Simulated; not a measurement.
Method: DFT PBE, scalar-relativistic, plane waves, PAW. All cells share a 420 eV cutoff and Γ-centred k meshes spaced at most about 0.3 Å⁻¹ (about 0.25 or finer for metals, 2π included). No spin polarisation.

All energies are static (0 K, no zero-point motion).

Question: Order these relaxed structures of Al3N by energy, lowest first, with the energy over the lowest of them.
A.

```
Al N
1.0
     4.79163    0.00000    0.00000
    -2.39581    4.14967    0.00000
     0.00000    0.00000    3.46071
Al N
3 1
Direct
  0.00000 0.00000 0.50000
  0.33333 0.66667 0.00000
  0.66667 0.33333 0.00000
  0.00000 0.00000 0.00000
```

B.

```
Al N
1.0
     4.00912    0.00000    0.00000
     0.00000    4.00912    0.00000
     0.00000    0.00000    4.00912
Al N
3 1
Cartesian
  2.0046 0.0000 0.0000
  0.0000 2.0046 0.0000
  0.0000 0.0000 2.0046
  0.0000 0.0000 0.0000
```

C.

```
Al N
1.0
     4.86204    0.00000    0.00000
     0.58173    5.30889    0.00000
     0.76410    2.53640    4.65489
Al N
6 2
Direct
  0.22618 0.73893 0.92328
  0.75514 0.43756 0.00445
  0.58047 0.85216 0.22706
  0.33440 0.29815 0.78387
  0.05902 0.77511 0.43538
  0.86156 0.22324 0.56641
  0.90795 0.60564 0.22723
  0.77528 0.06919 0.33232
```

Answer: C (0 meV/atom), B (688 meV/atom), A (752 meV/atom). Forms: C P1; B anti-ReO3 type, Pm-3m; A P6/mmm. Counting Al atoms around N (those within 1.25 times the shortest such distance or 1.15 times the sum of covalent radii; a slash parts the counts of unlike sites): C has N 4/5; B has N 6; A has N 2. Origin: A and B, invented; C, invented, then shaken at random and relaxed again.

Cells relaxed within their symmetry can be saddle points. Some candidate types were left out of the draw beforehand, so a known form may be missing.
